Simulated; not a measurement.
All numbers below come from DFT PBE, scalar-relativistic, plane waves, PAW. Settings: cutoff 420 eV, Γ-centred meshes spaced at most about 0.3 Å⁻¹, and about 0.25 Å⁻¹ or finer for metals (2π included), Gaussian smearing. No spin polarisation.

These are static total energies at zero pressure.

**Question.** Order these relaxed structures of Cu3Te3As by energy, lowest first, with the energy over the lowest of them.
A.

```
CELL_PARAMETERS angstrom
6.23237 0.00000 0.00000
0.00000 3.95093 0.00000
-0.24908 0.00000 7.10411
ATOMIC_POSITIONS crystal
Cu 0.65603 0.50000 0.12772
Cu 0.13214 0.00000 0.34447
Cu 0.89174 0.50000 0.84840
Te 0.88101 0.00000 0.62352
Te 0.54420 0.00000 0.34047
Te 0.33805 0.50000 0.88550
As 0.04883 0.50000 0.16325
```

B.

```
CELL_PARAMETERS angstrom
-2.67699 2.71739 5.17116
2.67699 -2.71739 5.17116
2.67699 2.71739 -5.17116
ATOMIC_POSITIONS crystal
Cu 0.26533 0.26533 0.00000
Cu 0.73467 0.73467 0.00000
Cu 0.50000 0.00000 0.50000
Te 0.00000 0.00000 0.00000
Te 0.24289 0.74289 0.50000
Te 0.75711 0.25711 0.50000
As 0.50000 0.50000 0.00000
```

C.

```
CELL_PARAMETERS angstrom
3.86359 0.00000 0.00000
0.00000 3.86359 0.00000
0.00000 0.00000 10.18945
ATOMIC_POSITIONS crystal
Cu 0.00000 0.00000 0.73273
Cu 0.00000 0.00000 0.26727
Cu 0.50000 0.50000 0.00000
Te 0.00000 0.00000 0.00000
Te 0.50000 0.50000 0.73263
Te 0.50000 0.50000 0.26737
As 0.00000 0.00000 0.50000
```

**Answer.** A (0 meV/atom), B (88 meV/atom), C (132 meV/atom). Forms: A Pm; B Immm; C P4/mmm. Counting Cu or Te atoms around As (for each partner element, those within 1.25 times its shortest distance or 1.15 times the sum of covalent radii, where it is the nearest in units of that sum or under 1.3): A has As 5; B has As 4; C has As 2. A holds Te–Te pairs (shortest 2.86 Å) (bonds between like non-metal atoms; other contacts aren't counted). All come from invented guesses. Even the lowest of the cells shown lies +0.07 eV/atom against the elements.

Spin–orbit coupling, which can matter for Te, is left out. Cells relaxed within their symmetry can be saddle points. Some candidate types were left out of the draw beforehand, so a known form may be missing.
